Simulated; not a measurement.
## SiTe$_{2}$: reading a single point

```xyz
9
Lattice="0.0000 4.0757 0.0000 10.1726 -2.0379 0.0000 0.0772 0.0000 -5.4098" Properties=species:S:1:pos:R:3 pbc="T T T"
Te    9.2866    0.0000   -1.2150
Te    0.9632    2.0379   -4.1947
Te    7.7949    2.0379   -3.8940
Te    2.4549    0.0000   -1.5158
Si    0.0386    0.0000   -2.7049
Si    6.9903    0.0000   -5.3952
Si    3.2595    2.0379   -0.0146
Te    5.7339    2.0379   -1.3281
Te    4.5159    0.0000   -4.0817
```

Single point with PBE, no spin polarisation. Cutoff 420 eV, PAW datasets, 6×6×5 Γ-centred k mesh, cold filling (width 0.0516 eV).

At the Fermi level: It is a metal, with about 5.7 states/eV a cell as the mean within 0.25 eV of the Fermi level, mostly Te p (70 %) and Si s (14 %).
Stress: The pressure is 7.0 GPa (compression positive), so with the atoms held at these fractions the cell would first expand; the forces are large, so a full relaxation may end otherwise. The principal stresses 5.5, 6.0, 9.6 GPa differ, so its shape would change too.
Forces: The largest is on Te8 (and as large on other atoms): 0.84 eV/Å, components (-0.23, 0.00, -0.81). It makes 127° with the line to a nearest neighbour, Si6 at 2.71 Å.
Charges: Bader charges in e: Si +0.54, Te -0.32 to -0.25. In the mean Si gives up most and Te takes most.
Formation energy: 0.28 eV an atom against the elements' usual phases (free molecules for gases, crystals otherwise, with no correction for O₂ or N₂), so at this geometry it isn't bound against them. Relaxing would lower it.

Origin: a known structure type with other elements, at an estimated volume, so it need not be a known compound.

The run behind this (9 atoms in its input) took 94 s on one thread (processor not recorded). The program was a development build.
